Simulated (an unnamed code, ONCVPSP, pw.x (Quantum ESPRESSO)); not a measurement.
**P (Z = 15): does the ONCV potential hold in the solid?**

- Element: phosphorus (P)
- Generator: ONCVPSP 4.0.1.1 (patched build)
- Type: optimised norm-conserving Vanderbilt (ONCV)
- Functional: PBE
- Relativity: scalar-relativistic
- Frozen core: [Ne]
- Valence charge: 5
- Reference configuration: 3s2 3p3
- Partial waves: 3s: rc 1.75 bohr, ncon 4, nbas 7, qcut 4.6 1/bohr, 1 projector; 3p: rc 1.40 bohr, ncon 4, nbas 9, qcut 4.9 1/bohr, 1 projector; d scattering state at 0.03 Ha: rc 1.50 bohr, ncon 5, nbas 9, qcut 7.5 1/bohr, 2 projectors, debl 3.6 Ha
- Local potential: polynomial inside 1.40 bohr (lpopt 1, dvloc0 0 Ha)
- Core correction: Teter function, fcfact 2.5, rcfact 1.6

Atomic tests: cutoffs needed: 9.5 Ha and 26 Ha (the cutoffs (Ha) at which the residual kinetic energy of the hardest occupied pseudo-wave falls to 1 and 0.1 mHa per electron) The cutoffs count occupied waves only; projector 2 of the d channel, the hardest unoccupied one, needs 35 Ha at the loose tolerance.; ghost test: no bound ghost flagged; no localised positive-energy state flagged; largest excitation error: +30 meV (all-electron minus pseudo) for 3s2 3p0, out of 4 test configurations.

Crystal test: fcc P in pw.x 7.5, no spin, 14³ k-points, Fermi–Dirac smearing 0.01 Ry, cutoffs 60/240 Ry. The lattice is a test structure that the element need not adopt, and mesh and smearing are coarse.

pw.x input:

```
&control
  calculation='scf', prefix='x', pseudo_dir='./', outdir='./tmp', tstress=.true., disk_io='low'
/
&system
  ibrav=0, nat=1, ntyp=1, ecutwfc=60, ecutrho=240, nbnd=9,
  occupations='smearing', smearing='fd', degauss=0.01
/
&electrons
  conv_thr=1e-09, mixing_beta=0.4, electron_maxstep=70
/
ATOMIC_SPECIES
P 1.0 P.UPF
CELL_PARAMETERS angstrom
  0.00000000 1.94724573 1.94724573
  1.94724573 0.00000000 1.94724573
  1.94724573 1.94724573 0.00000000
ATOMIC_POSITIONS crystal
P 0.0000 0.0000 0.0000
K_POINTS automatic
14 14 14 0 0 0
```

```bash
pw.x < P.scf.in > P.scf.out
```

Problem. How does the run end?

Solution. It converges; the pressure is -1.89 GPa against -1.13 GPa from all-electron LAPW.  The log shows:

```
Message from routine setup:
     using ibrav=0 with symmetry is DISCOURAGED, use correct ibrav instead
     lattice parameter (alat)  =       5.2040  a.u.
     unit-cell volume          =      99.6527 (a.u.)^3
     number of electrons       =         5.00
     number of Kohn-Sham states=            9
     kinetic-energy cutoff     =      60.0000  Ry
     charge density cutoff     =     240.0000  Ry
     scf convergence threshold =      1.0E-09
     Exchange-correlation= PBE
     number of k points=   104  Fermi-Dirac smearing, width (Ry)=  0.0100
     iteration #  1     ecut=    60.00 Ry     beta= 0.40
     total energy              =     -13.98092968 Ry
     estimated scf accuracy    <       0.00205630 Ry
     iteration #  2     ecut=    60.00 Ry     beta= 0.40
     total energy              =     -13.98077611 Ry
     estimated scf accuracy    <       0.00053798 Ry
     iteration #  3     ecut=    60.00 Ry     beta= 0.40
     total energy              =     -13.98082390 Ry
     estimated scf accuracy    <       0.00000452 Ry
     iteration #  4     ecut=    60.00 Ry     beta= 0.40
     total energy              =     -13.98082480 Ry
     estimated scf accuracy    <          7.4E-09 Ry
     iteration #  5     ecut=    60.00 Ry     beta= 0.40
     total energy              =     -13.98082481 Ry
     estimated scf accuracy    <          1.6E-09 Ry
     iteration #  6     ecut=    60.00 Ry     beta= 0.40
     the Fermi energy is    10.9083 ev
!    total energy              =     -13.98082481 Ry
     estimated scf accuracy    <          7.1E-10 Ry
     smearing contrib. (-TS)   =      -0.00287967 Ry
     The total energy is F=E-TS. E is the sum of the following terms:
     one-electron contribution =       5.75576384 Ry
     hartree contribution      =       0.22846562 Ry
     xc contribution           =      -4.38758322 Ry
     ewald contribution        =     -15.57459138 Ry
     convergence has been achieved in   6 iterations
          total   stress  (Ry/bohr**3)                   (kbar)     P=      -18.85
```

One of the runs behind this, made with ONCVPSP, needed 3.3 s of wall time on one thread of Arm Neoverse V1. The command was `oncvpsp.x < P.dat > P.out`. The machine was shared, so the time is rough.
